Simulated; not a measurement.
**Guessed and relaxed cells of ScTiTe3**

The guess for ScTiTe3 was proposed by analogy with related compounds (R-3, No. 148). Its size is a guess.

start.xyz

```xyz
10
Lattice="3.4500 1.9919 6.3000 -3.4500 1.9919 6.3000 0.0000 -3.9837 6.3000" Properties=species:S:1:pos:R:3 pbc="T T T"
Sc    0.0000    0.0000    0.0000
Sc    0.0000    0.0000    9.4500
Ti    0.0000    0.0000   15.7437
Ti    0.0000    0.0000    3.1563
Te   -2.3012    0.0020    7.8687
Te    1.1523    1.9919    7.8687
Te   -1.1489    1.9939   11.0313
Te    1.1488   -1.9939    7.8687
Te   -1.1523   -1.9919   11.0313
Te    2.3011   -0.0020   11.0313
```

Computed with an electronic-structure code, DFT PBE, scalar-relativistic, plane waves, PAW. Cutoff 420 eV, Gaussian smearing, Γ-centred meshes. Cell and atoms relax first on a coarse mesh, the cell is then made exact in the group found at 0.06 to 0.08 Å, and last on a converged mesh; the steps can't lower the symmetry of their start. A test start found moments, so the last steps have collinear spin.

end.xyz

```xyz
10
Lattice="3.4625 1.9991 6.7840 -3.4625 1.9991 6.7840 0.0000 -3.9981 6.7840" Properties=species:S:1:pos:R:3 pbc="T T T"
Sc    0.0000    0.0000    0.0000
Sc    0.0000    0.0000   10.1760
Ti    0.0000    0.0000   17.0373
Ti    0.0000    0.0000    3.3147
Te   -2.3541   -0.0567    8.4983
Te    1.1280    2.0670    8.4983
Te   -1.2261    2.0104   11.8537
Te    1.2261   -2.0104    8.4983
Te   -1.1280   -2.0670   11.8537
Te    2.3541    0.0567   11.8537
```

The symmetry stays R-3 (No. 148). The volume per atom grows by 8.5 %, from 26.0 to 28.2 Å³. The shortest distance goes from 2.78 Å (Sc–Te) to 2.83 Å (Ti–Te).

```
Volume per atom                           : 28.17 Å³
Density                                   : 5.61 g/cm³
Energy over the elements                  : −0.95 eV/atom
Gap on the 6×6×6 mesh of the 10-atom cell : 0 eV (a metal)
Net moment per atom                       : 0.10 μB
Moment by site                            : Ti 0.4 (×2) μB
```

Energies over the elements count from the elements' standard structures at the same level, with no fitted energy shifts. A negative formation energy is needed for stability but isn't enough: competing phases decide.

The last run used collinear spin and Gaussian smearing of 0.10 eV. Spin–orbit coupling, which can matter for Te, is left out. The reference form of Te is held partly by dispersion forces, which this level lacks. The magnetic state reached may not be the lowest. Symmetry constrained the relaxation, so the result can be a saddle point. Site moments count only spheres around the atoms; the net moment includes the space between them.

Wall time of the runs with 10 atoms in the input, where recorded: PBE single point, 26 s; PBE cell relaxation (2 runs), 38 s to 5 min each. They ran on one thread of Intel Xeon 6975P-C (Granite Rapids). Launch command: `dft run input.yaml --threads 1 --pin off --max-ram 2560MiB --backend cpu --events-out ev --progress --plain --runs-dir out`. Each time covers all that its run computed. The hosts were shared, and the program was a development build.
